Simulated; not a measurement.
## SiO₂ under strain — field gradients at the nuclei

The cell is a measured structure from the Crystallography Open Database (COD), relaxed with PBE at fixed cell and then changed (z stretched by 3 %, ions relaxed).

```xyz
9
Lattice="4.9164 0.0000 0.0000 -2.4582 4.2577 0.0000 0.0000 0.0000 5.5707" Properties=species:S:1:pos:R:3 pbc="T T T"
Si    2.3163    0.0000    3.7138
Si   -1.1581    2.0059    1.8569
Si    1.3000    2.2518    0.0000
O     1.3692    1.1377    4.3841
O     3.2465    0.6169    2.5272
O     2.7589    2.5031    0.6703
O     0.3007    1.7546    1.1865
O    -1.0890    3.1200    3.0434
O     0.7883    3.6408    4.9003
```

Atom numbers follow the list; atoms alike are taken as one site, whose name carries the number of the first.

All values are calculated (DFT, PBE, plane waves and PAW, scalar-relativistic, 420 eV cutoff, Γ-centred 7×7×6 k-points, Fermi–Dirac smearing 0.02 eV), not measured.

C_Q = eQV_zz/h, which is 24.18 MHz for Q = 1 b and V_zz = 10²¹ V/m²; η = (V_xx − V_yy)/V_zz.

O-17: I = 5/2, Q = -25.58 mb. Nuclear quadrupole moments: year-2017 set (Pyykkö).

```tsv
site	atoms (order as listed)	first shell	V_xx, V_yy, V_zz (10²¹ V/m²)	η	C_Q (MHz)
Si	1, 2, 3	4 O at 1.62–1.63 Å	-0.26, -0.67, 0.93	0.44	–
O	4, 5, 6, 7, 8, 9	2 Si at 1.62–1.63 Å, angle 144°	-3.80, -5.83, 9.63	0.21	-5.96
```

At O V_zz runs parallel to the line that joins its two neighbours (within 2°).

Si has no stable isotope with a ground-state quadrupole moment in the table, so no C_Q is given.

The relaxation (4 steps) took 16 s of wall time (54 s of CPU time) and 0.57 GiB at its peak, on 4 threads of Intel Xeon Platinum 8259CL CPU @ 2.50GHz (Skylake/Cascade Lake) (x86_64; 16 cores open to the job, memory cap 8.0 GiB, no GPU), a shared host with a load of 0.7 a core.
